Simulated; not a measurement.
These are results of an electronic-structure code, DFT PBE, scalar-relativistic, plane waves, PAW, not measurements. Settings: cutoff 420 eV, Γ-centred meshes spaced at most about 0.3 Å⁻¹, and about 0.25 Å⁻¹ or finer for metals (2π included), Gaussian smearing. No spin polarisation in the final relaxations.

Temperature and zero-point effects are left out.

Two relaxed structures of SbTeS:

A.

```yaml
crystal:
  lattice:
    - [4.17462, 0.00000, 0.00000]
    - [0.00000, 4.17462, 0.00000]
    - [0.00000, 0.00000, 9.52175]
  atoms:
    - { symbol: Sb, position: [0.50000, 0.00000, 0.49750] }
    - { symbol: Sb, position: [0.00000, 0.50000, 0.50250] }
    - { symbol: Te, position: [0.50000, 0.00000, 0.19013] }
    - { symbol: Te, position: [0.00000, 0.50000, 0.80987] }
    - { symbol: S, position: [0.50000, 0.00000, 0.81450] }
    - { symbol: S, position: [0.00000, 0.50000, 0.18550] }
```

B.

```yaml
crystal:
  lattice:
    - [4.89756, 0.00000, 0.00000]
    - [-2.44878, 4.24141, 0.00000]
    - [0.00000, 0.00000, 3.54837]
  atoms:
    - { symbol: Sb, position: [0.00000, 0.00000, 0.00000] }
    - { symbol: Te, position: [0.66667, 0.33333, 0.50000] }
    - { symbol: S, position: [0.33333, 0.66667, 0.00000] }
```

Problem. Which is lower in energy, and by how much?

Solution. A is lower, by 139 meV/atom. A has space group P4/nmm (No. 129), 27.7 Å³/atom and no gap on its mesh; B has space group P-6m2 (No. 187), 24.6 Å³/atom and no gap. The shortest distance is 2.93 Å (Sb–Te) in A and 2.83 Å (Sb–S) in B. A holds Sb–Sb nets (shortest 2.95 Å); in B the shortest Sb–Sb distance is 3.55 Å. Even the lower one lies +0.14 eV/atom against the reference forms of the elements (uncorrected), so neither is stable at this level. In A, Sb is surrounded by 1 Te at 2.93 Å, 4 Sb at 2.95 Å and 1 S at 3.02 Å; Te is surrounded by 1 Sb at 2.93 Å, 4 S at 2.95 Å and 1 S at 3.58 Å; S has 4 Te at 2.95 Å and 1 Sb at 3.02 Å. In B, Sb has 3 S at 2.83 Å, 6 Te at 3.34 Å and 2 Sb at 3.55 Å; around Te lie 6 S at 3.34 Å, 6 Sb at 3.34 Å and 2 Te at 3.55 Å; around S lie 3 Sb at 2.83 Å, 6 Te at 3.34 Å and 2 S at 3.55 Å. Both come from invented guesses. A third cell relaxed alike, in P3m1, lies 154 meV/atom below the lower of the two.

No dispersion correction is applied, so the spacing and binding between layers, chains or molecules are poorly described (P4/nmm), and this can change margins and order among such cells. These runs have no spin–orbit coupling, which can matter for Sb and Te. In P-6m2 an odd number of electrons in the primitive cell allows no gap without spin; a larger cell or a magnetic state could open one. A magnetic state wasn't ruled out in cells without spin, among them P-6m2. Cells relaxed within their symmetry can be saddle points.

Cost: 3 of the runs behind this (PBE cell relaxation; inputs of 3 to 6 atoms) needed 49 s to 3.2 min of wall time each, on one thread of Intel Xeon Platinum 8375C (Ice Lake). Launch command: `dft run input.yaml --threads 1 --pin off --max-ram 2560MiB --backend cpu --events-out ev --progress --plain --runs-dir out`. The hosts were shared, so the times are rough. The program was a development build.
